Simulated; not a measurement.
**CsSnF₃: sound and stiffness along [100], [110] and [111]**

These are results of DFT PBEsol, scalar-relativistic, plane waves, PAW, not measurements. Cutoff 420 eV, 6×6×6 k-points (Γ-centred), fixed occupations. No spin polarisation.

The cell is fixed (symmetry leaves no force on the atoms) and stands under -0.1 GPa:
```
Cs Sn F
1.0
     4.71740    0.00000    0.00000
     0.00000    4.71740    0.00000
     0.00000    0.00000    4.71740
Cs Sn F
1 1 3
Direct
  0.00000 0.00000 0.00000
  0.50000 0.50000 0.50000
  0.50000 0.50000 0.00000
  0.50000 0.00000 0.50000
  0.00000 0.50000 0.50000
```

The cell is the ideal cubic perovskite prototype; whether it is the stable structure of this composition wasn't checked.

With ions relaxed, on the cubic axes: C11 = 87.6, C12 = 26.2, C44 = 11.7 GPa. The density is 4.881 g/cm³. Zone-centre modes weren't checked beside this run.

Problem. Is the crystal stable against strain, and how anisotropic is it?

Solution. Born's conditions hold: C11 + 2C12 = 140.0, C11 − C12 = 61.5 and C44 = 11.7 GPa are all positive. B = (C11 + 2C12)/3 = 46.7 GPa. The two shear moduli are C44 and C′ = (C11 − C12)/2 = 30.7 GPa, so Zener's ratio is A = C44/C′ = 0.38: the shear C44 is the soft one, as in NaCl, KCl, the halide perovskites and the bcc metals V, Nb, Cr and Mo. The Cauchy pressure C12 − C44 is 14.4 GPa; it would vanish for pair forces between atoms on inversion centres at zero pressure, and a positive value is usual with metallic or many-body binding, and where atoms off inversion centres relax under shear, which lowers C44.

Problem. Give the sound speeds along the three symmetry directions.

Solution. The Christoffel equation gives ρv² for each branch:
```tsv
direction	branch	ρv²	GPa	v (m/s)
[100]	L	C11	87.6	4237
[100]	T (×2)	C44	11.7	1551
[110]	L	(C11 + C12 + 2C44)/2	68.6	3750
[110]	T, u ∥ [001]	C44	11.7	1551
[110]	T, u ∥ [1-10]	(C11 − C12)/2	30.7	2509
[111]	L	(C11 + 2C12 + 4C44)/3	62.3	3573
[111]	T (×2)	(C11 − C12 + C44)/3	24.4	2236
```

Problem. How does Young's modulus depend on direction?

Solution. Inverting gives S11 = 13.225, S12 = -3.040, S44 = 85.179 TPa⁻¹. Along a unit vector (l, m, n), 1/E = S11 − 2(S11 − S12 − S44/2)(l²m² + m²n² + n²l²), where the last bracket is 0, 1/4 and 1/3 for [100], [110] and [111]: E = 76, 38 and 32 GPa. With A < 1 the cube edge is stiffest. For a film on (001), the biaxial modulus is C11 + C12 − 2C12²/C11 = 98 GPa and the normal strain is −2C12/C11 = -0.60 times the in-plane one.

Symmetry holds off the tilts and polar distortions that many cubic perovskites undergo.

Time and hardware: the PBEsol elastic-constant run behind this (5 atoms in its input) needed 29 s of wall time on one thread (processor not recorded). Command: `dft run input.yaml --threads 1 --pin off --max-ram 1228MiB --backend cpu --events-out ev --progress --plain --runs-dir out`. The program was a development build.
